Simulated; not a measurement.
input.yaml

```yaml
crystal:
  lattice:
    - [0.0, 1.9474302067, 1.9474302067]
    - [1.9474302067, 0.0, 1.9474302067]
    - [1.9474302067, 1.9474302067, 0.0]
  atoms:
    - { symbol: Pt, position: [0.0, 0.0, 0.0] }
hamiltonian:
  xc: lda
  pseudopotentials:
    kind: paw
    paw:
      Pt: "pseudopotentials/Pt.paw"
basis:
  ecutwfc: 420
  fft_grid_basis: typed
kpoints:
  mp_grid: { grid: [23, 23, 23], shift: [0, 0, 0] }
magnetization:
  spin_polarized: false
scf:
  occupations: { method: fermi_dirac, width: 0.1 }
```

and its output:

```
Warning: the record states the generating functional pbe (its physics header spells it `PBE`), which answers neither for hamiltonian.xc's functional nor for the lda family's — results may be inconsistent (PPs are generated against a specific XC)
Engine: dft, x86_64-unknown-linux-gnu
Pseudopotentials: kind: paw
Pseudopotential: Pt, paw, valence charge 18, recommended cutoff 420 eV (normal) 
Functional definition: SPW92
  exchange = slater_x
  correlation = pw_c
Crystal: 1 atoms, lattice volume = 14.771 Å³
Basis set: ecut = 420 eV, 283 PW (Γ)
Bands: 13, of which v1, the nominal top of the filled ones, is band 9 counted from 1 (8 counted from 0)
Symmetry: 48 space group operations
Space group: Fm-3m (ITA 225), of the structure as read, at distance tolerance 2.5e-5 Å
k-points: 364 of 12167
Non-local potential: Pt, projectors of the file, l = 0: 3, l = 1: 2, l = 2: 2, l = 3: 1
PAW form: soft (Blöchl's): semilocal exchange-correlation on the pseudo side does not see the compensation charge
PAW frozen core: Pt, regenerated for the run's functional, and the local potential with it (the file was generated under x = pbe(κ = 0.804, μ = 0.2195149727645171), c = pbe(β = 0.06672455060314922))
PAW one-centre angular grid: Pt, 590 points (default); XC on 64 Gauss nodes
Initial density: superposition of atomic densities (neutral atoms: chi_scale 0, normalization atom), corrected by the library's trained network
Initial wavefunctions: pseudopotential atomic-orbital guess
Functional: x = slater, c = lda
SCF iter   1: F=—  HF=-12245.017251 eV  |F-HF|=—  |Δ(HF+E_count)|=         —  Δρ=6.61e-3  dr2=2.64e-3  ethr=1.77e-3  ⟨swp⟩=5.0  Hψ=26513  notcnv=0
SCF iter   2: F=—  HF=-12245.016297 eV  |F-HF|=—  |Δ(HF+E_count)|=   9.54e-4  Δρ=3.36e-3  dr2=5.59e-4  ethr=1.47e-5  ⟨swp⟩=1.4  Hψ=8037  notcnv=0
SCF iter   3: F=—  HF=-12245.016173 eV  |F-HF|=—  |Δ(HF+E_count)|=   1.25e-4  Δρ=2.43e-4  dr2=1.55e-6  ethr=3.11e-6  ⟨swp⟩=2.4  Hψ=6344  notcnv=0
SCF iter   4: F=—  HF=-12245.016174 eV  |F-HF|=—  |Δ(HF+E_count)|=   1.87e-6  Δρ=3.06e-5  dr2=3.18e-8  ethr=8.59e-9  ⟨swp⟩=2.4  Hψ=7785  notcnv=0
iter 5 did not close the SCF: its close was put off for the readings that it lacked (scf_convergence_deferred on its scf_iter line)
SCF iter   5: F=-12245.016174 eV  HF=-12245.016174 eV  |F-HF|=5.57e-10  |Δ(HF+E_count)|=   1.06e-7  Δρ=3.45e-6  dr2=8.83e-10  ethr=1.77e-10  ⟨swp⟩=2.4  Hψ=7120  notcnv=0
SCF iter   6: F=-12245.016174 eV  HF=-12245.016174 eV  |F-HF|=1.33e-10  |Δ(HF+E_count)|=  2.16e-10  Δρ=1.07e-6  dr2=1.73e-10  ethr=4.91e-12  ⟨swp⟩=1.0  Hψ=14006  notcnv=0
SCF 1 converged in 6 iterations: F = -12245.016174 eV  dr2 = 1.73e-10
SCF converged after 6 iterations
Free energy (F): -12245.016174 eV
Harris-Foulkes:  -12245.016174 eV  (|F-HF|=1.33e-10)
Internal energy: -12244.962394 eV  (E = F + TS)
E sigma→0 (E₀):  -12244.989284 eV
Entropy (-TS):   -0.053781 eV (-53.781 meV/atom)
Fermi energy:    23.699805 eV
--- Per-component energies (eV) ---
  E_band       = -125.504773
  E_kinetic    = 639.294727
  E_local      = -1440.653427  (includes V_loc(G=0)·N_el)
  E_nonlocal   = 206.873496
  E_hartree    = 533.625780
  E_xc         = -260.886380
  E_vxc        = -303.388174  (∫ρ·V_xc dr)
  E_paw        = -9177.676453  (= ΣΔE_a)
  E_vpaw       = -294.883725  (= ΣTr[D̂ρ^β])
  E_aug_tail   = 0.000161  (compensation charges beyond the density's cutoff)
  E_ewald      = -2746.004167
  E_core_change = 0.463869  (= ΣΔE_core)
  E_smearing   = -0.053781  (= −TS)
  E_closure    = 0.000000  (closes the sum)
  Σ components = -12245.016174   (vs F -12245.016174, Δ=0.00e0)
```

Cost: the run behind this took 4.3 s of wall time on one thread (processor not recorded). The program was a development build.
